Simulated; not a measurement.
# CdTe: the band gap up the ladder of functionals

The task here is to estimate one member of a computed series from the others.

Program: an electronic-structure code. PAW datasets, plane waves. The cell comes from a prototype generator: it can be a known phase or a hypothetical one. Spin polarisation is off.

## Starting point

The cell was relaxed beforehand with r2SCAN.

The sheet's in-plane cell has a = 4.694 Å, b = 4.694 Å (γ = 120.0°), and its outermost atoms lie 0.41 Å apart along the normal. Around Cd lie 3 Te at 2.74 Å; around Te lie 3 Cd at 2.74 Å.

The structure in full:

```
CELL_PARAMETERS angstrom
4.69362 0.00000 0.00000
-2.34681 4.06479 0.00000
0.00000 0.00000 24.60000
ATOMIC_POSITIONS crystal
Cd 0.33333 0.66667 0.32508
Te 0.66667 0.33333 0.34159
```
The sheet repeats along a and b alone.

Set-up of the first run:

input.yaml

```yaml
crystal:
  lattice:
    - [4.6936159729, 0.0, 0.0]
    - [-2.3468079864, 4.0647906681, 0.0]
    - [0.0, 0.0, 24.6]
  atoms:
    - { symbol: Cd, position: [0.3333333333, 0.6666666667, 0.3250793612] }
    - { symbol: Te, position: [0.6666666667, 0.3333333333, 0.3415873055] }
  periodic: [true, true, false]
kpoints:
  mp_grid: { grid: [6, 6, 1] }
  band_path:
    path:
      - [0, 0, 0]
      - [0.5, 0, 0]
      - [0.3333333333333, 0.3333333333333, 0]
      - [0, 0, 0]
    npoints: 10
hamiltonian:
  xc: pbe
scf:
  occupations: { method: fermi_dirac, width: 0.02 }
  n_extra_bands: 4
output:
  forces: true
  stress: true
  eigenvalues: true
```

Command:

```sh
> dft run input.yaml --threads 2 --pin off --max-ram 29491MiB --backend cpu --events-out ev --progress --plain --runs-dir out
```

Steps of the session up to this table: Band structure with PBE; r2SCAN at the same geometry; HSE06; PBE+SOC at the same geometry; PBE0 at the same geometry; LDA at the same geometry; HSE06+SOC at the same geometry; r2SCANh at the same geometry; Single point with LC-ωPBE.

One table of the session follows, with a row left open; its other results are not shown here.

```
    level  gap (eV)
      PBE      1.20
   r2SCAN      1.66
    HSE06      2.05
  PBE+SOC      0.96
     PBE0      2.68
      LDA         ?
HSE06+SOC      1.77
  r2SCANh      2.17
  LC-ωPBE      6.57
```

Estimate the missing values for LDA.

**Answer.** gap (eV): 1.01. In the column «gap (eV)» it lies between PBE+SOC (0.96) and PBE (1.20).

Meshes: PBE 6×6×1, r2SCAN 6×6×1, HSE06 6×6×1, PBE+SOC 6×6×1, PBE0 6×6×1, LDA 6×6×1, HSE06+SOC 6×6×1, r2SCANh 6×6×1, LC-ωPBE 6×6×1.

PBE+SOC gives the least gap, 0.96 eV, and LC-ωPBE the largest, 6.57 eV. PBE reaches 59 % of the HSE06 value, and r2SCAN 81 %. PBE0 lies 0.62 eV above HSE06, which differs from it by screening the long-range exchange.

Caveats from the session: Warnings in the runs' records: stress exchange threshold loose, stress scf threshold loose, xc potential rough in thin density.

Timing: 9 timed runs behind this (inputs of 2 atoms) took 4.8 to 97 s of wall time each (median 71 s), on 2 threads of AMD EPYC 7R13 (Zen 3), plus one NVIDIA H100 GPU for 6 of the runs. Of these: LDA single point, 4.8 s on 2 threads; PBE band structure, 8.1 s on 2 threads; r2SCAN single point, 11 s on 2 threads; r2SCANh single point, 81 s on one NVIDIA H100 GPU, with 2 threads; HSE06 single point, 88 s on one NVIDIA H100 GPU, with 2 threads; PBE0 single point, 89 s on one NVIDIA H100 GPU, with 2 threads. The times give a sense of scale, and aren't a controlled comparison. The hosts were shared with other jobs. The program was a development build.
